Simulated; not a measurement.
TaTeSe₃: from a trial structure to a relaxed crystal

Computed with DFT PBE, scalar-relativistic, plane waves, PAW. Cutoff 420 eV, Γ-centred k mesh, Gaussian smearing, no spin polarisation in the final step.

The start puts TaTeSe₃ on the cubic perovskite structure type (Pm-3m, No. 221), with Te in place of Sr, Ta in place of Ti, Se in place of O, at a guessed volume.

```xyz
5
Lattice="4.9500 0.0000 0.0000 0.0000 4.9500 0.0000 0.0000 0.0000 4.9500" Properties=species:S:1:pos:R:3 pbc="T T T"
Ta    2.4750    2.4750    2.4750
Te    0.0000    0.0000    0.0000
Se    0.0000    2.4750    2.4750
Se    2.4750    0.0000    2.4750
Se    2.4750    2.4750    0.0000
```

Steps on the 4×4×4 mesh (5 atoms). 4 of 4 steps are shown, and the free energy counts from the last. Trial steps that were taken back and renewals of the plane-wave basis can be among the rows.

| step | ΔF (meV/atom) | V (Å³/atom) | P (GPa) |
| --- | --- | --- | --- |
| 1 | 16.9 | 24.26 | 4.48 |
| 2 | 3.1 | 26.09 | -1.61 |
| 3 | 0.2 | 25.58 | -0.15 |
| 4 | 0.0 | 25.58 | -0.15 |

A final relaxation ran on a 8×8×8 mesh. The relaxed crystal, Pm-3m (No. 221):

```
Ta Te Se
1.0
     5.04110    0.00000    0.00000
     0.00000    5.04110    0.00000
     0.00000    0.00000    5.04110
Ta Te Se
1 1 3
Direct
  0.50000 0.50000 0.50000
  0.00000 0.00000 0.00000
  0.00000 0.50000 0.50000
  0.50000 0.00000 0.50000
  0.50000 0.50000 0.00000
```

```
Volume per atom          : 25.62 Å³
Density                  : 7.07 g/cm³
Energy over the elements : 0.05 eV/atom
Gap on the 8×8×8 mesh    : 0 eV (a metal)
```

Formation energies are uncorrected and refer to the elements' standard structures at the same level.

The final run used a 8×8×8 mesh on its 5-atom cell and 0.10 eV smearing. For metals, differences of a few meV/atom aren't resolved. Spin–orbit coupling is left out.

Symmetry constrained the relaxation, so the result can be a saddle point.

Cost: 3 runs of about 1.3 core-minutes in all, on Arm Neoverse V2 (shared hosts).